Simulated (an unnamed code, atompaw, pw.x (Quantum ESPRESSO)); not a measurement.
Rb (Z = 37): does the PAW (atompaw) potential hold in the solid?

* Element: rubidium (Rb)
* Generator: atompaw 4.2.0.5
* Type: PAW
* Functional: PBE
* Relativity: scalar-relativistic
* Frozen core: [Ar] 3d10
* Valence charge: 9
* Reference configuration: 4s2 4p6 5s1 5p0
* Partial waves: 4s (bound): rc 2.50 bohr; 5s (bound): rc 2.55 bohr; 4p (bound): rc 2.05 bohr; 5p (bound, empty): rc 2.95 bohr; 4d channel at 0.15 Ry: rc 2.80 bohr; 4d channel at 0.7 Ry: rc 2.80 bohr
* Local potential: troulliermartins scheme with l = 3 at 0 Ry, radius 2.55 bohr
* Core correction: smooth core density matched at 1.75 bohr
* Augmentation charge: sinc compensation charge, radius 2.85 bohr; PAW radius 2.95 bohr; waves and projectors: custom rrkj gramschmidtortho

Atomic tests: cutoffs needed: 18 Ry and 30 Ry (the cutoffs (Ry, on a coarse ladder) from which the occupation-weighted sum of valence levels, in a spherical-Bessel basis at the reference potential, stays within 10 and 1 mRy of its value at 400 Ry); ghost test: no extra level below or beside the all-electron valence levels (s, p, d, f tested) (spherical-Bessel basis up to 400 Ry, 20 bohr box); lowest eigenvalue of the overlap operator: 0.06 (p channel).

Crystal test: diamond Rb in pw.x 7.5, no spin, 8³ k-points, Fermi–Dirac smearing 0.01 Ry, cutoffs 40/400 Ry. The reference is all-electron LAPW (unnamed code) with the same functional, mesh and smearing; V0 and B0 come from Birch–Murnaghan fits to the pressures at five volumes. Errors are pseudo minus all-electron; Δ is the rms difference of the E(V) curves that follow from these fits, minima aligned, over ±6 % about the mean V0. Mesh and smearing are coarse, so the numbers serve the comparison and aren't converged zero-temperature values; the lattice is a test structure that the element need not adopt.

All-electron: a0 = 10.418 Å (V0 = 141.33 Å³/atom), B0 = 0.9 GPa.

Question: How far does the potential miss the all-electron equation of state?

Answer: mean pressure error (GPa): -0.00; a0 (Å): 10.414; a0 error (%): -0.04; B0 error (%): +0.0; Δ (meV/atom): 0.0.

```tsv
V (Å³/atom)	P all-electron (GPa)	P pseudo (GPa)
134.625	0.05	0.05
138.168	0.02	0.02
141.711	-0.00	-0.00
145.254	-0.02	-0.03
148.797	-0.04	-0.04
```

Question: At the middle volume, how do free energy and pressure move when the wave cutoff is lowered (ecutrho held at 400 Ry)?

Answer:

```json
{"cutoff (Ry)": "18", "shift of F (meV/atom)": "+42.8", "shift of P (GPa)": "-0.33"}
{"cutoff (Ry)": "24", "shift of F (meV/atom)": "+13.6", "shift of P (GPa)": "-0.01"}
{"cutoff (Ry)": "32", "shift of F (meV/atom)": "+3.2", "shift of P (GPa)": "-0.02"}
```

The run at the middle volume (29 k-points, 14 iterations) took about 2.7 min on one core of a shared host (Intel(R) Xeon(R) 6975P-C, 192 threads, 378 GiB, load 117).
